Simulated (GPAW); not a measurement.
Write an ASE script for GPAW 26.7.0 that does the following.

```yaml
Task: relaxation of cell and atoms
Functional: PBEsol
Potentials_or_basis: PAW data sets generated in the run's folder for this functional
Cutoff: 600 eV
Basis: pw
k_mesh: 6 × 6 × 6
Occupations: fermi-dirac, width 0.05 eV
Spin: no spin polarisation
Maxiter: 150
Optimizer: BFGS
Fmax: 0.02 eV/Å
Max_steps: 60
```

The structure of NbW lies in POSCAR:

```
NbW
1.0
    0.0000000000      2.6793400000      2.6793400000
    2.6793400000      0.0000000000      2.6793400000
    2.6793400000      2.6793400000      0.0000000000
Nb W
1 1
Direct
    0.0000000000      0.0000000000      0.0000000000
    0.5000000000      0.5000000000      0.5000000000
```

The cell was built by a generator and needn't be a form met in nature.

One way to write it, as run:

run.py

```python
from ase.filters import FrechetCellFilter
from ase.io import read, write
from ase.optimize import BFGS
from gpaw import GPAW, PW, setup_paths

setup_paths.insert(0, '.')

atoms = read('POSCAR')

calc = GPAW(mode=PW(600),
            xc='PBEsol',
            kpts={'size': (6, 6, 6), 'gamma': True},
            occupations={'name': 'fermi-dirac', 'width': 0.05},
            nbands=26,
            convergence={'density': 1e-05, 'energy': 1e-05},
            maxiter=150,
            txt='gpaw.txt')
atoms.calc = calc
opt = BFGS(FrechetCellFilter(atoms), trajectory='relax.traj', logfile='-')
done = opt.run(fmax=0.02, steps=60)
calc.write('gs.gpw')
write('result.traj', atoms)
print('Converged:', done)
print('Cell:', atoms.cell.cellpar().round(4))
print('Volume:', round(atoms.get_volume(), 4))
print(atoms.get_scaled_positions().round(5))
```

Potentials or basis: PAW data sets generated in the run's folder for this functional, pw.

Launch:

```sh
$ gpaw-setup -f PBEsol Nb W
$ OMP_NUM_THREADS=1 python run.py
```

Results of the run:

The relaxed volume is 18.47 Å³/atom. The relaxed cell is a = 3.738 Å, b = 3.738 Å, c = 3.738 Å, α = 60.00°, β = 60.00°, γ = 60.00°, the space group after relaxing (to 0.05 Å) is Fm-3m (No. 225) and the energy gained by relaxing is 16.9 meV/atom. The ionic steps are 4 and the pressure after relaxing is 0.0 GPa. The band gap on the k mesh is none (metal or under the smearing width).

Caveat: the real-space grid changes only in steps as the cell moves.

Run time: 44 s on 1 thread of Arm Neoverse V2, on a shared host, peak memory 0.18 GiB.
